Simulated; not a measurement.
Two free-standing sheets computed with a PAW code: PtS2 (1T monolayer, relaxed with r2SCAN, a = 3.538 Å); PtSe2 (1T monolayer, relaxed with r2SCAN, a = 3.703 Å). These are one-electron levels of isolated sheets against the vacuum level; interface dipoles and quasiparticle corrections are left out. All cells are non-magnetic, without nuclear motion, and some may be hypothetical.

| level | PtS2 valence top (eV) | PtS2 conduction bottom (eV) | PtSe2 valence top (eV) | PtSe2 conduction bottom (eV) |
| --- | --- | --- | --- | --- |
| r2SCAN | -6.66 | -4.61 | -5.96 | -4.37 |
| HSE06 | -7.05 | -4.38 | -6.13 | -4.19 |
| HSE06+SOC | -7.01 | -4.34 | -5.91 | -4.16 |
| PBE0 | -7.41 | -4.07 | -6.46 | -3.90 |

(1) Work out the band offsets of the pair with HSE06+SOC.

(2) Which type of alignment is that, and where do carriers collect?

(3) What is the lattice mismatch?

(4) Do the edges of PtSe2 straddle the water redox levels at pH 0, −4.44 and −5.67 eV?

Results:

(1) Valence offset: -5.91 − (-7.01) = 1.10 eV, with PtSe2 on top. Conduction offset: |-4.34 − (-4.16)| = 0.18 eV, with PtS2 lower.

(2) Type II: holes collect in PtSe2 and electrons in PtS2, across an interlayer gap of -4.34 − (-5.91) = 1.57 eV. All levels in the table give this type.

(3) (3.703 − 3.538)/3.538 = +4.7 %, so a stack forms a moiré pattern or strains both layers.

(4) The conduction bottom, -4.16 eV, lies 0.28 eV above H⁺/H₂, and the valence top, -5.91 eV, 0.24 eV below O₂/H₂O: yes, before overpotentials and solvation.

Only the levels marked +SOC include spin-orbit coupling.

Where an edge lies off the special points, it is a point of the mesh or the k point where a search put PBE's edge or least direct gap, reused for the other functionals, whose own edges may lie a little apart.

The meshes of the hybrids are coarse, so their gaps aren't converged to the digits shown.

For some runs the program warns that the potential is rough where the density is thin, which bears on empty states near the vacuum.

Time and hardware: 9 of the runs behind this (inputs of 3 atoms) needed 4.8 to 70 s of wall time each (median 16 s), on 2 threads of AMD EPYC 7R13 (Zen 3), where recorded, plus one NVIDIA H100 GPU for 5 of the runs. Among them: PBE band structure (2 runs), 4.8 to 7.6 s each on 2 threads; r2SCAN single point (2 runs), 9.5 to 16 s each on 2 threads; PBE relaxation, 20 s on one NVIDIA H100 GPU, with 2 threads; HSE06 single point, 66 s on one NVIDIA H100 GPU, with 2 threads. The times give a sense of scale, and aren't a controlled comparison. Some hosts were shared, so the times are rough. The program was a development build.
